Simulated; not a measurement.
Two states of CaCrF6

```
Cr Ca F
1.0
     5.40444    0.00000    0.00000
     2.76651   -4.62061    0.00000
     0.00000    0.00000   13.35213
Cr Ca F
1 1 6
Cartesian
  7.7593 -4.3491 0.5901
  2.2986 -1.1366 2.8565
  4.4726 -3.8980 4.0819
  6.5825 -2.6337 4.3893
  4.2370 -1.5581 4.4207
  2.9978 -2.9910 1.4980
  6.1376 -4.2726 1.7554
  0.7276 -1.0557 1.7397
```

Level: PBE, with U_eff = 4.63 eV on Cr d (all-electron-ortho-atomic projectors); 420 eV; 4×4×1 (shifted by 0.5, 0.5, 0 steps) mesh; fermi-dirac occupations (width 0.1 eV); the program, fixed geometry.

State A: no moments (no spin polarisation). State B: Cr1 down, F3 up, F4 up, F5 up (collinear spin).

Q: Which state is lower, and how do they differ?

A: State B is lower by 459.0 meV an atom at zero smearing; in free energy at this smearing B lies -440.1 meV an atom from A.

```json
{"state": "A", "free energy (meV/atom)": "440.1", "largest moment in a small sphere (μB)": "0.00", "net moment (μB/cell)": "0.00", "gap on mesh (eV)": "metal", "pressure (GPa)": "0.4", "largest force (eV/Å)": "4.76"}
{"state": "B", "free energy (meV/atom)": "0.0", "largest moment in a small sphere (μB)": "2.74", "net moment (μB/cell)": "2.00", "gap on mesh (eV)": "0.32", "pressure (GPa)": "0.9", "largest force (eV/Å)": "3.83"}
```

Origin: a slab in vacuum, so it need not be a known compound. Caveats: the exchange-correlation potential is rough where the density is thin; an odd or shifted mesh can miss the band edges, so this level's true gap may be smaller; atoms or cell far from equilibrium; stress is the mean over slab and vacuum; the k mesh is coarse if the cell is a metal.

Of two timed runs behind this (inputs of 8 atoms), the shorter needed 12 s of wall time and the longer 70 s, on one thread (processor not recorded). The program was a development build.
